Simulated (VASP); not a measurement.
# VN in VASP: work function with PBE

Aim: the work function of VN with PBE.

Program: VASP 6.6.1. These are calculated values, not measurements. Logs are shortened: lines on timing, memory, paths and dates and some standing lists are left out, and cuts for length are marked.

## (1) Starting point

The cell holds a slab with vacuum, 6 atoms: a = 2.912 Å, b = 2.912 Å, c = 21.989 Å, α = 90.00°, β = 90.00°, γ = 90.00°.

The cell was built by a generator and needn't be a form met in nature.

## (2) Work function, PBE

INCAR

```
SYSTEM = VN
  ALGO = Normal
  DIPOL = 0.5 0.5 0.500
  EDIFF = 1E-6
  ENCUT = 520
  GGA = PE
  IDIPOL = 3
  ISIF = 2
  ISMEAR = 1
  KPAR = 2
  LASPH = .True.
  LCHARG = .True.
  LDIPOL = .True.
  LREAL = .False.
  LVACPOTAV = .True.
  LVHAR = .True.
  LWAVE = .False.
  NELM = 150
  PREC = Accurate
  SIGMA = 0.1
```

KPOINTS

```
k-points
0
Gamma
  11 11 1
  0 0 0
```

POSCAR

```
VN                                      
1.0
    2.9124880100      0.0000000000      0.0000000000
    0.0000000000      2.9124880100      0.0000000000
    0.0000000000      0.0000000000     21.9889459200
  V               N             
     3     3
Selective dynamics
Direct
     0.0000000000000000    0.0000000000000000    0.4063420299999976   F   F   F
     0.5000000000000000    0.5000000000000000    0.4994414756787539   T   T   T
     0.0000000000000000    0.0000000000000000    0.5857115438815165   T   T   T
     0.5000000000000000    0.5000000000000000    0.4063420299999976   F   F   F
     0.0000000000000000    0.0000000000000000    0.4970829976802654   T   T   T
     0.5000000000000000    0.5000000000000000    0.5970704028359997   T   T   T
```

Potentials or basis: VASP PAW PBE potentials, release 64 (V_sv, N).

Started as:

```bash
$ cat potpaw_PBE.64/V_sv/POTCAR potpaw_PBE.64/N/POTCAR > POTCAR
$ mpirun -np 2 vasp_std > vasp.out
```

OUTCAR:

```text
SYSTEM = VN
   EDIFF = 1E-6
   ENCUT = 520
   GGA = PE
   ISIF = 2
   ISMEAR = 1
   LASPH = .True.
   LREAL = .False.
   NELM = 150
   PREC = Accurate

 ion  position               nearest neighbor table
   1  0.000  0.000  0.406-   5 2.00   4 2.06   4 2.06   4 2.06   4 2.06   2 2.90   2 2.90   2 2.90
                             2 2.90
   2  0.500  0.500  0.499-   4 2.05   5 2.06   5 2.06   5 2.06   5 2.06   6 2.15   3 2.80   3 2.80
                             3 2.80   3 2.80   1 2.90   1 2.90   1 2.90   1 2.90
   3  0.000  0.000  0.586-   5 1.95   6 2.07   6 2.07   6 2.07   6 2.07   2 2.80   2 2.80   2 2.80
                             2 2.80
   4  0.500  0.500  0.406-   2 2.05   1 2.06   1 2.06   1 2.06   1 2.06
   5  0.000  0.000  0.497-   3 1.95   1 2.00   2 2.06   2 2.06   2 2.06   2 2.06
   6  0.500  0.500  0.597-   3 2.07   3 2.07   3 2.07   3 2.07   2 2.15

  LATTYP: Found a simple tetragonal cell.
 ALAT       =     2.9124880100
 C/A-ratio  =     7.5498837573

  Lattice vectors:

 A1 = (   2.9124880100,   0.0000000000,   0.0000000000)
 A2 = (   0.0000000000,   2.9124880100,   0.0000000000)
 A3 = (   0.0000000000,   0.0000000000,  21.9889459200)

Analysis of symmetry for initial positions (statically):
=====================================================================
 Subroutine PRICEL returns:
 Original cell was already a primitive cell.

 Routine SETGRP: Setting up the symmetry group for a
 simple tetragonal supercell.

 Subroutine GETGRP returns: Found  8 space group operations
 (whereof  8 operations were pure point group operations)
 out of a pool of 16 trial point group operations.

The static configuration has the point symmetry C_4v.

Analysis of symmetry for dynamics (positions and initial velocities):
=====================================================================
 Subroutine PRICEL returns:
 Original cell was already a primitive cell.

 Routine SETGRP: Setting up the symmetry group for a
 simple tetragonal supercell.

 Subroutine GETGRP returns: Found  8 space group operations
 (whereof  8 operations were pure point group operations)
 out of a pool of 16 trial point group operations.

The dynamic configuration has the point symmetry C_4v.

Analysis of constrained symmetry for selective dynamics:
=====================================================================
 Subroutine PRICEL returns:
 Original cell was already a primitive cell.

 Routine SETGRP: Setting up the symmetry group for a
 simple tetragonal supercell.

 Subroutine GETGRP returns: Found  8 space group operations
 (whereof  8 operations were pure point group operations)
 out of a pool of 16 trial point group operations.

The constrained configuration has the point symmetry C_4v.

 Subroutine INISYM returns: Found  8 space group operations
 (whereof  8 operations are pure point group operations),
 and found     1 'primitive' translations

----------------------------------------------------------------------------------------

                                     Primitive cell

  volume of cell :     186.5231

  direct lattice vectors                    reciprocal lattice vectors
     2.912488010  0.000000000  0.000000000     0.343349053  0.000000000  0.000000000
     0.000000000  2.912488010  0.000000000     0.000000000  0.343349053  0.000000000
     0.000000000  0.000000000 21.988945920     0.000000000  0.000000000  0.045477396

  length of vectors
     2.912488010  2.912488010 21.988945920     0.343349053  0.343349053  0.045477396

  position of ions in fractional coordinates (direct lattice)
     0.000000000  0.000000000  0.406342030
     0.500000000  0.500000000  0.499441476
     0.000000000  0.000000000  0.585711544
     0.500000000  0.500000000  0.406342030
     0.000000000  0.000000000  0.497082998
     0.500000000  0.500000000  0.597070403

  ion indices of the primitive-cell ions
   primitive index   ion index
                 1           1
                 2           2
                 3           3
                 4           4
                 5           5
                 6           6

----------------------------------------------------------------------------------------

 KPOINTS: k-points

Automatic generation of k-mesh.
 Grid dimensions read from file:
 generate k-points for:   11   11    1

 Generating k-lattice:

  Cartesian coordinates                     Fractional coordinates (reciprocal lattice)
     0.031213550  0.000000000  0.000000000     0.090909091  0.000000000  0.000000000
     0.000000000  0.031213550  0.000000000     0.000000000  0.090909091  0.000000000
     0.000000000  0.000000000  0.045477396     0.000000000  0.000000000  1.000000000

  Length of vectors
     0.031213550  0.031213550  0.045477396

  Shift w.r.t. Gamma in fractional coordinates (k-lattice)
     0.000000000  0.000000000  0.000000000

 Subroutine IBZKPT returns following result:
 ===========================================

 Found     21 irreducible k-points:

 Following reciprocal coordinates:
            Coordinates               Weight
  0.000000  0.000000  0.000000      1.000000
  0.090909  0.000000  0.000000      4.000000
  0.181818  0.000000  0.000000      4.000000
  0.272727  0.000000  0.000000      4.000000
  0.363636  0.000000  0.000000      4.000000
  0.454545  0.000000  0.000000      4.000000
[... 13 lines left out ...]
  0.454545  0.363636  0.000000      8.000000
  0.454545  0.454545  0.000000      4.000000
   k-points           NKPTS =     21   k-points in BZ     NKDIM =     21   number of bands    NBANDS=     32
   number of dos      NEDOS =    301   number of ions     NIONS =      6
   total plane-waves  NPLWV =  96768
   dimension x,y,z NGX =    24 NGY =   24 NGZ =  168
   dimension x,y,z NGXF=    48 NGYF=   48 NGZF=  336
   ions per type =               3   3
   NGX,Y,Z   is equivalent  to a cutoff of  13.70, 13.70, 12.70 a.u.
   NGXF,Y,Z  is equivalent  to a cutoff of  27.40, 27.40, 25.40 a.u.
 SYSTEM =  VN
   PREC   = accura    normal or accurate (medium, high low for compatibility)
   ISTART =      0    job   : 0-new  1-cont  2-samecut
   ICHARG =      2    charge: 1-file 2-atom 10-const
   ISPIN  =      1    spin polarized calculation?
   LNONCOLLINEAR =      F non collinear calculations
   LSORBIT =      F    spin-orbit coupling
   LASPH  =      T    aspherical Exc in radial PAW
   ENCUT  =  520.0 eV  38.22 Ry    6.18 a.u.   5.42  5.42 40.88*2*pi/ulx,y,z
   NELM   =    150;   NELMIN=  2; NELMDL= -5     # of ELM steps
   EDIFF  = 0.1E-05   stopping-criterion for ELM
   LREAL  =      F    real-space projection
   EDIFFG = 0.1E-04   stopping-criterion for IOM
   NSW    =      0    number of steps for IOM
   IBRION =     -1    ionic relax: 0-MD 1-quasi-New 2-CG
   NFREE  =      0    steps in history (QN), initial steepest desc. (CG)
   ISIF   =      2    stress and relaxation
   ISYM   =      2    0-nonsym 1-usesym 2-fastsym
   POTIM  = 0.5000    time-step for ionic-motion
   TEBEG  =    0.0;   TEEND  =   0.0 temperature during run
   PSTRESS=    0.0 pullay stress
   NELECT =      54.0000    total number of electrons
   NUPDOWN=      -1.0000    fix difference up-down
   EMIN   =  10.00;   EMAX   =-10.00  energy-range for DOS
   EFERMI =   0.00;   METHOD = LEGACY
   ISMEAR =     1;   SIGMA  =   0.10  broadening in eV -4-tet -1-fermi 0-gaus
   EFERMI_NEDOS =   21; number of points for ismear=-14 and -15
   IALGO  =     38    algorithm
   IMIX   =      4    mixing-type and parameters
     AMIX     =   0.40;   BMIX     =  1.00
     AMIX_MAG =   1.60;   BMIX_MAG =  1.00
  volume/ion in A,a.u.               =      31.09       209.79
  Fermi-wavevector in a.u.,A,eV,Ry     =   1.083000  2.046574 15.958128  1.172889
  Thomas-Fermi vector in A             =   2.219055
   LORBIT       =      0    0 simple, 1 ext, 2 COOP (PROOUT), +10 PAW based schemes
   GGA     = PE    functional components
   LHFCALC =     F    Hartree Fock is set to
   AEXX    =    0.0000 exact exchange contribution
   IVDW    =     0    specifies the selected vdW correction
   LEPSILON=     F    determine dielectric tensor
   LRPA    =     F    only Hartree local field effects (RPA)
 non-spin polarized calculation
 Methfessel and Paxton  Order N= 1 SIGMA  =   0.10
  energy-cutoff  :      520.00
  volume of cell :      186.52
 maximum number of plane-waves:      5081
 NGX is ok and might be reduce to    24
   NGX = 11   NGY = 11   NGZ = 81

 dipolmoment           0.000000      0.000000     -0.004650 electrons x Angstroem

 number of electron      54.0000008 magnetization

 dipolmoment           0.000000      0.000000      0.020520 electrons x Angstroem

 Free energy of the ion-electron system (eV)
  ---------------------------------------------------
  ext. energy  EPLUGINS =         0.00000000
  ---------------------------------------------------
  free energy    TOTEN  =       -56.68510758 eV

  energy without entropy =      -56.68241681  energy(sigma->0) =      -56.68421065

 E-fermi :   0.7295     XC(G=0):  -4.6935

 val. band max:        0.7213269829   @ k =   0.3636   0.1818   0.0000
 cond. band min:       0.7321629350   @ k =   0.1818   0.0909   0.0000
 fundamental gap:      0.0108359521
 Fermi energy:         0.7295190364

 k-point     1 :       0.0000    0.0000    0.0000
  band No.  band energies     occupation
      1     -64.5735      2.00000
      2     -64.5348      2.00000
      3     -64.4101      2.00000
      4     -38.5066      2.00000
      5     -38.4083      2.00000
      6     -38.3598      2.00000
[... 24 lines left out ...]
     31       0.4513      2.00060
     32       0.9447     -0.00951

 k-point     2 :       0.0909    0.0000    0.0000
  band No.  band energies     occupation
      1     -64.5710      2.00000
      2     -64.5321      2.00000
      3     -64.4093      2.00000
      4     -38.5028      2.00000
      5     -38.4333      2.00000
      6     -38.3609      2.00000
[... 24 lines left out ...]
     31       0.8279     -0.04665
     32       1.4409     -0.00000
[... 628 lines left out ...]
     31       2.0114     -0.00000
     32       2.1358     -0.00000

 k-point    21 :       0.4545    0.4545    0.0000
  band No.  band energies     occupation
      1     -64.5211      2.00000
      2     -64.4766      2.00000
      3     -64.3785      2.00000
      4     -38.6051      2.00000
      5     -38.6045      2.00000
      6     -38.5105      2.00000
[... 24 lines left out ...]
     31       2.0643     -0.00000
     32       2.1066     -0.00000

------------------------ aborting loop because EDIFF is reached ----------------------------------------

  FORCE on cell =-STRESS in cart. coord.  units (eV):
  Direction    XX          YY          ZZ          XY          YZ          ZX
  --------------------------------------------------------------------------------------
  -------------------------------------------------------------------------------------
  Total       -6.3102365     -6.3102365     -0.1085975      0.0000000      0.0000000      0.0000000
  in kB      -54.2030236    -54.2030236     -0.9328196      0.0000000      0.0000000      0.0000000
  external PRESSURE =     -36.4462890 kB  Pullay stress =       0.0000000 kB

 VOLUME and BASIS-vectors are now :
 -----------------------------------------------------------------------------
  energy-cutoff  :      520.00
  volume of cell :      186.52
      direct lattice vectors                 reciprocal lattice vectors
     2.912488010  0.000000000  0.000000000     0.343349053  0.000000000  0.000000000
     0.000000000  2.912488010  0.000000000     0.000000000  0.343349053  0.000000000
     0.000000000  0.000000000 21.988945920     0.000000000  0.000000000  0.045477396

 POSITION                                       TOTAL-FORCE (eV/Angst)
 -----------------------------------------------------------------------------------
      0.00000      0.00000      8.93503         0.000000     -0.000000      1.428925
      1.45624      1.45624     10.98219        -0.000000     -0.000000      0.005698
      0.00000      0.00000     12.87918        -0.000000     -0.000000     -0.017638
      1.45624      1.45624      8.93503        -0.000000      0.000000     -1.417686
      0.00000      0.00000     10.93033        -0.000000     -0.000000     -0.002951
      1.45624      1.45624     13.12895        -0.000000      0.000000      0.003651
 -----------------------------------------------------------------------------------
    total drift:                                0.000000     -0.000000      0.000891

  FREE ENERGIE OF THE ION-ELECTRON SYSTEM (eV)
  ---------------------------------------------------
  free  energy   TOTEN  =       -56.6851075772 eV

  energy  without entropy=      -56.6824168081  energy(sigma->0) =      -56.68421065

 vacuum level on the upper side and lower side of the slab         4.590         4.152
```

It took 2.5 min on 2 MPI ranks of Intel Xeon Platinum 8488C (Sapphire Rapids), shared host; peak memory 0.32 GiB.

What came out:

* Free energy: -56.6851 eV
* Largest force: 1.429 eV/Å
* Band gap on the k mesh: none (metal or under the smearing width)
* Work function of the upper face: 3.86 eV
* Work function of the lower face: 3.42 eV

Forces in eV/Å, atoms in the order of the input:
```
V    0.000  0.000  1.429
V    0.000  0.000  0.006
V    0.000  0.000 -0.018
N    0.000  0.000 -1.418
N    0.000  0.000 -0.003
N    0.000  0.000  0.004
```

Caveat: the run has no spin polarisation. With open d or f shells a metallic result of PBE can be an artefact of self-interaction; +U or a hybrid may open a gap.
